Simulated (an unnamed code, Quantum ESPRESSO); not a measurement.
# 2H-WS2, 1 layer in a field-effect set-up, part 3 of 7

Aim: where the induced charge goes and how the bands change when 2H-WS2, 1 layer is doped by a gate.

Quantum ESPRESSO 7.5; plane-wave DFT, PBE, GBRV ultrasoft pseudopotentials; geometry by the unnamed code with PAW datasets.

So far. Step 3 (Self-consistent run: neutral sheet, no gate): The run needed 17 iterations to bring the estimated error under 1e-07 Ry.

### Step 6. Bands along a path: neutral sheet, no gate

The density is frozen and the levels are solved along a path.

g0.bands.in reads:

```
&control
  prefix = 'g0.bands'
  outdir = './out'
  pseudo_dir = './pseudo'
  calculation = 'bands'
  tefield = .true.
  dipfield = .true.
/
&system
  ibrav = 0
  nat = 3
  ntyp = 2
  ecutwfc = 40
  ecutrho = 200
  occupations = 'smearing'
  smearing = 'fd'
  degauss = 0.004
  edir = 3
  emaxpos = 0.215669
  eopreg = 0.01
  eamp = 0.0
  nbnd = 19
/
&electrons
  conv_thr = 1e-07
  mixing_beta = 0.4
  electron_maxstep = 120
  mixing_mode = 'local-TF'
/
ATOMIC_SPECIES
  S   32.0600  s_pbe_v1.4.uspp.F.UPF
  W   183.8400  w_pbe_v1.2.uspp.F.UPF
CELL_PARAMETERS angstrom
  3.18729138785581 -0.00000000000000 -0.00000000000000
  -1.59364569392790 2.76027531114649 0.00000000000000
  -0.00000000000000 -0.00000000000000 25.47562023240000
ATOMIC_POSITIONS crystal
  S   0.333333333333 0.666666666667 0.438311358497
  W   0.000000000000 -0.000000000000 0.500000002440
  S   0.333333333333 0.666666666667 0.561688639063
K_POINTS crystal_b
4
  0.0000000000 0.0000000000 0.0000000000 14
  0.5000000000 0.0000000000 0.0000000000 14
  0.3333333333 0.3333333333 0.0000000000 14
  0.0000000000 0.0000000000 0.0000000000 1
```

Launch:

```sh
cp -r out/g0.save out/g0.bands.save
cp out/g0.xml out/g0.bands.xml
OMP_NUM_THREADS=1 mpirun -n 4 pw.x -nk 4 -in g0.bands.in > g0.bands.out
```

The program printed:

```text
[banner, memory and clock lines left out]
Program PWSCF v.7.5 starts

          URL

     Presently no symmetry can be used with electric field

     Atomic positions and unit cell read from directory:
     ./out/g0.bands.save/

     G-vector sticks info

     bravais-lattice index     =            0
     lattice parameter (alat)  =       6.0231  a.u.
     unit-cell volume          =    1512.5005 (a.u.)^3
     number of atoms/cell      =            3
     number of atomic types    =            2
     number of electrons       =        26.00
     number of Kohn-Sham states=           19
     kinetic-energy cutoff     =      40.0000  Ry
     charge density cutoff     =     200.0000  Ry
     Exchange-correlation= SLA  PW   PBE  PBE
                           (   1   4   3   4   0   0   0)

     celldm(1)=   6.023108  celldm(2)=   0.000000  celldm(3)=   0.000000
     celldm(4)=   0.000000  celldm(5)=   0.000000  celldm(6)=   0.000000

     crystal axes: (cart. coord. in units of alat)
               a(1) = (   1.000000  -0.000000  -0.000000 )
               a(2) = (  -0.500000   0.866025   0.000000 )
               a(3) = (  -0.000000  -0.000000   7.992875 )

     reciprocal axes: (cart. coord. in units 2 pi/alat)
               b(1) = (  1.000000  0.577350  0.000000 )
               b(2) = (  0.000000  1.154701  0.000000 )
               b(3) = (  0.000000  0.000000  0.125111 )

     PseudoPot. # 1 for S  read from file:
     ./pseudo/s_pbe_v1.4.uspp.F.UPF
     Pseudo is Ultrasoft + core correction, Zval =  6.0
     Generated by new atomic code, or converted to UPF format
     Using radial grid of  907 points,  6 beta functions with:
                l(1) =   0
                l(2) =   0
                l(3) =   1
                l(4) =   1
                l(5) =   2
                l(6) =   2
     Q(r) pseudized with  8 coefficients,  rinner =    1.300   1.300   1.300
                                                       1.300   1.300

     PseudoPot. # 2 for W  read from file:
     ./pseudo/w_pbe_v1.2.uspp.F.UPF
     Pseudo is Ultrasoft + core correction, Zval = 14.0
     Generated by new atomic code, or converted to UPF format
     Using radial grid of  923 points,  8 beta functions with:
                l(1) =   0
                l(2) =   0
                l(3) =   0
                l(4) =   1
                l(5) =   1
                l(6) =   2
                l(7) =   2
                l(8) =   3
     Q(r) pseudized with  6 coefficients,  rinner =    1.350   1.350   1.350
                                                       1.350   1.350   1.350
                                                       1.350

     atomic species   valence    mass     pseudopotential
     S                 6.00    32.06000     S ( 1.00)
     W                14.00   183.84000     W ( 1.00)

     No symmetry found

   Cartesian axes

     site n.     atom                  positions (alat units)
         1        S      tau(   1) = (  -0.0000000   0.5773503   3.5033677  )
         2        W      tau(   2) = (   0.0000000  -0.0000000   3.9964373  )
         3        S      tau(   3) = (  -0.0000000   0.5773503   4.4895068  )

     number of k points=    43  Fermi-Dirac smearing, width (Ry)=  0.0040
                       cart. coord. in units 2pi/alat
        k(    1) = (   0.0000000   0.0000000   0.0000000), wk =   0.0465116
        k(    2) = (   0.0357143   0.0206197   0.0000000), wk =   0.0465116
        k(    3) = (   0.0714286   0.0412393   0.0000000), wk =   0.0465116
        k(    4) = (   0.1071429   0.0618590   0.0000000), wk =   0.0465116
        k(    5) = (   0.1428571   0.0824786   0.0000000), wk =   0.0465116
        k(    6) = (   0.1785714   0.1030983   0.0000000), wk =   0.0465116
        k(    7) = (   0.2142857   0.1237179   0.0000000), wk =   0.0465116
        k(    8) = (   0.2500000   0.1443376   0.0000000), wk =   0.0465116
        k(    9) = (   0.2857143   0.1649572   0.0000000), wk =   0.0465116
        k(   10) = (   0.3214286   0.1855769   0.0000000), wk =   0.0465116
        k(   11) = (   0.3571429   0.2061965   0.0000000), wk =   0.0465116
        k(   12) = (   0.3928571   0.2268162   0.0000000), wk =   0.0465116
        k(   13) = (   0.4285714   0.2474358   0.0000000), wk =   0.0465116
        k(   14) = (   0.4642857   0.2680555   0.0000000), wk =   0.0465116
        k(   15) = (   0.5000000   0.2886751   0.0000000), wk =   0.0465116
        k(   16) = (   0.4880952   0.3092948   0.0000000), wk =   0.0465116
        k(   17) = (   0.4761905   0.3299144   0.0000000), wk =   0.0465116
        k(   18) = (   0.4642857   0.3505341   0.0000000), wk =   0.0465116
        k(   19) = (   0.4523810   0.3711537   0.0000000), wk =   0.0465116
        k(   20) = (   0.4404762   0.3917734   0.0000000), wk =   0.0465116
        k(   21) = (   0.4285714   0.4123930   0.0000000), wk =   0.0465116
        k(   22) = (   0.4166667   0.4330127   0.0000000), wk =   0.0465116
        k(   23) = (   0.4047619   0.4536324   0.0000000), wk =   0.0465116
        k(   24) = (   0.3928571   0.4742520   0.0000000), wk =   0.0465116
        k(   25) = (   0.3809524   0.4948717   0.0000000), wk =   0.0465116
        k(   26) = (   0.3690476   0.5154913   0.0000000), wk =   0.0465116
        k(   27) = (   0.3571429   0.5361110   0.0000000), wk =   0.0465116
        k(   28) = (   0.3452381   0.5567306   0.0000000), wk =   0.0465116
        k(   29) = (   0.3333333   0.5773503   0.0000000), wk =   0.0465116
        k(   30) = (   0.3095238   0.5361110   0.0000000), wk =   0.0465116
        k(   31) = (   0.2857143   0.4948717   0.0000000), wk =   0.0465116
        k(   32) = (   0.2619048   0.4536324   0.0000000), wk =   0.0465116
        k(   33) = (   0.2380952   0.4123930   0.0000000), wk =   0.0465116
        k(   34) = (   0.2142857   0.3711537   0.0000000), wk =   0.0465116
        k(   35) = (   0.1904762   0.3299144   0.0000000), wk =   0.0465116
        k(   36) = (   0.1666667   0.2886751   0.0000000), wk =   0.0465116
        k(   37) = (   0.1428571   0.2474358   0.0000000), wk =   0.0465116
        k(   38) = (   0.1190476   0.2061965   0.0000000), wk =   0.0465116
        k(   39) = (   0.0952381   0.1649572   0.0000000), wk =   0.0465116
        k(   40) = (   0.0714286   0.1237179   0.0000000), wk =   0.0465116
        k(   41) = (   0.0476190   0.0824786   0.0000000), wk =   0.0465116
        k(   42) = (   0.0238095   0.0412393   0.0000000), wk =   0.0465116
        k(   43) = (   0.0000000   0.0000000   0.0000000), wk =   0.0465116

     Dense  grid:    72295 G-vectors     FFT dimensions: (  27,  27, 225)

[...]
k = 0.3571 0.2062 0.0000 (  6470 PWs)   bands (ev):

   -75.7590 -40.1188 -39.9538 -39.9158 -14.8418 -14.2454  -7.6139  -6.3463
    -6.1517  -4.8578  -3.6854  -3.2352  -2.9143   0.8755   0.9796   2.0176
     2.7959   4.6963   5.5451

          k = 0.3929 0.2268 0.0000 (  6480 PWs)   bands (ev):

   -75.7577 -40.1442 -39.9491 -39.9219 -14.6433 -14.1784  -7.8346  -6.5481
    -6.1100  -4.9652  -3.7536  -3.1255  -2.8622   0.9535   1.1597   2.1553
     2.8793   4.2745   5.7224

          k = 0.4286 0.2474 0.0000 (  6482 PWs)   bands (ev):

   -75.7568 -40.1632 -39.9455 -39.9263 -14.4854 -14.1262  -8.0120  -6.7003
    -6.1011  -5.0433  -3.8008  -3.0482  -2.7632   1.0349   1.3431   2.2468
     2.9355   3.8374   5.8093

          k = 0.4643 0.2681 0.0000 (  6462 PWs)   bands (ev):

   -75.7562 -40.1748 -39.9432 -39.9289 -14.3830 -14.0931  -8.1270  -6.7950
    -6.1068  -5.0907  -3.8283  -3.0027  -2.6720   1.0969   1.4989   2.2967
     2.9678   3.4973   5.8670

          k = 0.5000 0.2887 0.0000 (  6468 PWs)   bands (ev):

   -75.7560 -40.1788 -39.9425 -39.9299 -14.3474 -14.0817  -8.1668  -6.8272
    -6.1108  -5.1066  -3.8373  -2.9878  -2.6355   1.1200   1.5654   2.3121
     2.9783   3.3636   5.8896

          k = 0.4881 0.3093 0.0000 (  6452 PWs)   bands (ev):

   -75.7559 -40.1782 -39.9423 -39.9309 -14.3442 -14.0799  -8.1581  -6.8335
    -6.1077  -5.1099  -3.8356  -3.0653  -2.5864   1.1172   1.5689   2.3297
     2.9463   3.3795   5.9369

          k = 0.4762 0.3299 0.0000 (  6464 PWs)   bands (ev):

   -75.7559 -40.1766 -39.9422 -39.9344 -14.3344 -14.0745  -8.1321  -6.8524
    -6.0989  -5.1190  -3.8311  -3.2370  -2.4975   1.1070   1.5806   2.3814
     2.8569   3.4259   6.0719

          k = 0.4643 0.3505 0.0000 (  6474 PWs)   bands (ev):

   -75.7558 -40.1739 -39.9417 -39.9402 -14.3186 -14.0659  -8.0892  -6.8835
    -6.0848  -5.1308  -3.8260  -3.4529  -2.4124   1.0849   1.6029   2.4637
     2.7282   3.4998   6.3018

          k = 0.4524 0.3712 0.0000 (  6482 PWs)   bands (ev):

   -75.7556 -40.1700 -39.9480 -39.9412 -14.2972 -14.0542  -8.0299  -6.9265
    -6.0662  -5.1415  -3.8233  -3.6962  -2.3380   1.0454   1.6385   2.5355
     2.6152   3.5968   6.4473

          k = 0.4405 0.3918 0.0000 (  6488 PWs)   bands (ev):

   -75.7554 -40.1652 -39.9576 -39.9405 -14.2710 -14.0399  -7.9551  -6.9798
    -6.0443  -5.1473  -3.9577  -3.8255  -2.2720   0.9851   1.6886   2.4001
     2.7250   3.7119   6.6129

          k = 0.4286 0.4124 0.0000 (  6494 PWs)   bands (ev):

   -75.7552 -40.1593 -39.9688 -39.9399 -14.2409 -14.0237  -7.8658  -7.0415
    -6.0205  -5.1454  -4.2297  -3.8351  -2.2100   0.9033   1.7523   2.2431
     2.8768   3.8409   6.7600

          k = 0.4167 0.4330 0.0000 (  6490 PWs)   bands (ev):

   -75.7550 -40.1525 -39.9812 -39.9390 -14.2081 -14.0061  -7.7635  -7.1088
    -5.9972  -5.1344  -4.5047  -3.8535  -2.1475   0.8019   1.8270   2.0960
     3.0398   3.9801   6.7802

          k = 0.4048 0.4536 0.0000 (  6510 PWs)   bands (ev):

   -75.7548 -40.1449 -39.9948 -39.9383 -14.1740 -13.9881  -7.6501  -7.1782
    -5.9771  -5.1142  -4.7746  -3.8810  -2.0812   0.6848   1.9092   1.9652
     3.2046   4.1263   6.6052

          k = 0.3929 0.4743 0.0000 (  6526 PWs)   bands (ev):

   -75.7546 -40.1366 -40.0090 -39.9375 -14.1401 -13.9704  -7.5282  -7.2459
    -5.9650  -5.0857  -5.0293  -3.9167  -2.0094   0.5574   1.8545   1.9954
     3.3621   4.2770   6.3466

          k = 0.3810 0.4949 0.0000 (  6520 PWs)   bands (ev):

   -75.7544 -40.1275 -40.0233 -39.9367 -14.1080 -13.9539  -7.4015  -7.3082
    -5.9689  -5.2548  -5.0515  -3.9583  -1.9328   0.4270   1.7657   2.0813
     3.5034   4.4296   6.0727

          k = 0.3690 0.5155 0.0000 (  6538 PWs)   bands (ev):

   -75.7542 -40.1182 -40.0374 -39.9361 -14.0797 -13.9397  -7.3617  -7.2760
    -6.0015  -5.4303  -5.0150  -4.0021  -1.8554   0.3026   1.6993   2.1614
     3.6203   4.5804   5.8090

          k = 0.3571 0.5361 0.0000 (  6536 PWs)   bands (ev):

   -75.7541 -40.1089 -40.0502 -39.9356 -14.0570 -13.9285  -7.4029  -7.1619
    -6.0688  -5.5378  -4.9813  -4.0424  -1.7850   0.1965   1.6545   2.2293
     3.7065   4.7229   5.5736

          k = 0.3452 0.5567 0.0000 (  6536 PWs)   bands (ev):

   -75.7540 -40.1008 -40.0606 -39.9352 -14.0420 -13.9212  -7.4293  -7.0772
    -6.1438  -5.5850  -4.9565  -4.0720  -1.7335   0.1229   1.6296   2.2767
     3.7581   4.8403   5.3935

          k = 0.3333 0.5774 0.0000 (  6540 PWs)   bands (ev):

   -75.7539 -40.0972 -40.0651 -39.9351 -14.0366 -13.9187  -7.4385  -7.0453
    -6.1770  -5.5964  -4.9470  -4.0833  -1.7140   0.0961   1.6220   2.2945
     3.7748   4.8894   5.3213

          k = 0.3095 0.5361 0.0000 (  6532 PWs)   bands (ev):

   -75.7541 -40.1069 -40.0516 -39.9357 -14.0616 -13.9298  -7.3989  -7.1436
    -6.0583  -5.5653  -4.9866  -4.0335  -1.7950   0.2021   1.6445   2.2116
     3.7176   4.8151   5.5019

          k = 0.2857 0.4949 0.0000 (  6524 PWs)   bands (ev):

   -75.7546 -40.1177 -40.0288 -39.9373 -14.1433 -13.9643  -7.2954  -7.2762
    -5.8751  -5.4461  -5.0830  -3.9002  -1.9910   0.4463   1.6870   1.9750
     3.5824   4.8373   5.8017

          k = 0.2619 0.4536 0.0000 (  6518 PWs)   bands (ev):

   -75.7554 -40.1208 -40.0046 -39.9406 -14.2856 -14.0215  -7.3812  -7.0699
    -5.8230  -5.1893  -5.1796  -3.7231  -2.2094   0.6632   1.6788   1.7075
     3.4252   4.9960   6.1218

          k = 0.2381 0.4124 0.0000 (  6480 PWs)   bands (ev):

   -75.7566 -40.1144 -39.9806 -39.9449 -14.4837 -14.0981  -7.3720  -6.7865
    -5.8872  -5.2696  -4.8395  -3.5344  -2.3897   0.6868   1.4617   1.6700
     3.2842   5.2472   6.2222

          k = 0.2143 0.3712 0.0000 (  6474 PWs)   bands (ev):

   -75.7582 -40.0988 -39.9578 -39.9508 -14.7252 -14.1890  -7.2734  -6.4386
    -6.0274  -5.3009  -4.4948  -3.3557  -2.5118   0.5262   1.3395   1.5653
     3.1567   5.5276   5.8934

          k = 0.1905 0.3299 0.0000 (  6436 PWs)   bands (ev):

   -75.7600 -40.0742 -39.9574 -39.9365 -14.9936 -14.2886  -7.1161  -6.2053
    -6.0469  -5.2651  -4.1896  -3.2017  -2.5762   0.3663   1.2109   1.4161
     3.0078   5.3332   5.4630

          k = 0.1667 0.2887 0.0000 (  6442 PWs)   bands (ev):

   -75.7620 -40.0430 -39.9651 -39.9173 -15.2718 -14.3910  -6.9959  -6.3169
    -5.6500  -5.1362  -3.9828  -3.0825  -2.5681   0.3075   1.0675   1.2564
     2.8045   4.9041   5.0154

          k = 0.1429 0.2474 0.0000 (  6456 PWs)   bands (ev):

   -75.7642 -40.0075 -39.9730 -39.9004 -15.5440 -14.4909  -7.0797  -6.1865
    -5.3143  -4.8691  -3.9315  -3.0034  -2.4545   0.3567   0.9548   1.1159
     2.5407   4.5036   4.6125

          k = 0.1190 0.2062 0.0000 (  6444 PWs)   bands (ev):

   -75.7663 -39.9807 -39.9696 -39.8859 -15.7965 -14.5838  -7.2986  -5.8782
    -5.0444  -4.4898  -4.0172  -2.9665  -2.2593   0.4751   0.9198   1.0162
     2.2340   4.1519   4.2618

          k = 0.0952 0.1650 0.0000 (  6428 PWs)   bands (ev):

   -75.7682 -39.9878 -39.9329 -39.8740 -16.0182 -14.6654  -7.5338  -5.5145
    -4.7775  -4.1662  -4.1005  -2.9723  -2.0578   0.6288   0.9721   0.9785
     1.9140   3.8543   3.9690

          k = 0.0714 0.1237 0.0000 (  6408 PWs)   bands (ev):

   -75.7698 -39.9939 -39.9005 -39.8644 -16.2000 -14.7324  -7.7411  -5.1539
    -4.4941  -4.3196  -3.7664  -3.0220  -1.9044   0.8190   0.9886   1.0914
     1.6151   3.6094   3.7378

          k = 0.0476 0.0825 0.0000 (  6390 PWs)   bands (ev):

   -75.7711 -39.9985 -39.8747 -39.8579 -16.3350 -14.7822  -7.9003  -4.8431
    -4.4447  -4.2055  -3.5208  -3.1167  -1.8121   1.0368   1.0523   1.2026
     1.3716   3.4083   3.5708

          k = 0.0238 0.0412 0.0000 (  6353 PWs)   bands (ev):

   -75.7719 -40.0013 -39.8581 -39.8539 -16.4180 -14.8129  -8.0000  -4.6292
    -4.5249  -3.9463  -3.3756  -3.2453  -1.7676   1.1251   1.2126   1.2264
     1.2785   3.2436   3.4695

          k = 0.0000 0.0000 0.0000 (  6361 PWs)   bands (ev):

   -75.7722 -40.0023 -39.8526 -39.8526 -16.4460 -14.8232  -8.0339  -4.5525
    -4.5525  -3.8170  -3.3283  -3.3283  -1.7550   1.1574   1.1574   1.3049
     1.3049   3.1686   3.4355

     XML data file, pseudopotentials, collected wavefunctions

[key lines of the parts left out:]
Dipole field         -0.0000 Ry au,
```

Read from the output:

* conduction bottom, on the run's zero: 0.09608 eV

Band numbers count within the set of bands kept for display. The electronic bands at the labelled points (eV, zero at the highest filled level of the SCF mesh; v1 is the highest filled band, c1 the lowest empty one):

| point | v4 | v3 | v2 | v1 | c1 | c2 | c3 | c4 |
| --- | --- | --- | --- | --- | --- | --- | --- | --- |
| Γ | -2.10 | -1.61 | -1.61 | -0.04 | 2.87 | 2.87 | 3.02 | 3.02 |
| halfway | -2.67 | -2.01 | -1.65 | -0.85 | 2.31 | 2.53 | 3.14 | 4.07 |
| M | -3.39 | -2.12 | -1.27 | -0.92 | 2.83 | 3.28 | 4.03 | 4.69 |
| halfway | -3.42 | -2.79 | -2.14 | -0.43 | 2.52 | 3.54 | 3.81 | 4.75 |
| K | -3.88 | -3.23 | -2.37 | 0.00 | 1.81 | 3.34 | 4.01 | 5.49 |
| halfway | -3.42 | -2.27 | -1.37 | -0.85 | 2.02 | 2.78 | 2.97 | 4.52 |
| Γ | -2.10 | -1.61 | -1.61 | -0.04 | 2.87 | 2.87 | 3.02 | 3.02 |

Along this path the valence top lies at K and the conduction bottom at K. The valence levels at K and Γ lie only 0.04 eV apart, so strain, functional or spin-orbit coupling can change their order; in real monolayers of this family spin-orbit coupling lifts K.

(Continued in part 4 of 7.)

[Logs are printed without paths, hosts, clocks, repeated set-up lines and the standing remarks that a program may print on its own settings, such as how far it seeks lower states.]

[Hosts, paths, dates, database ids (printed as entryN), source tags and the programs' standing remarks are cut or masked in the printed files.]

[Maps of the electrostatic potential energy from the unnamed code leave out the sawtooth potential of an applied field or a dipole correction, so their vacuum need not be flat; planar profiles and work functions include it.]
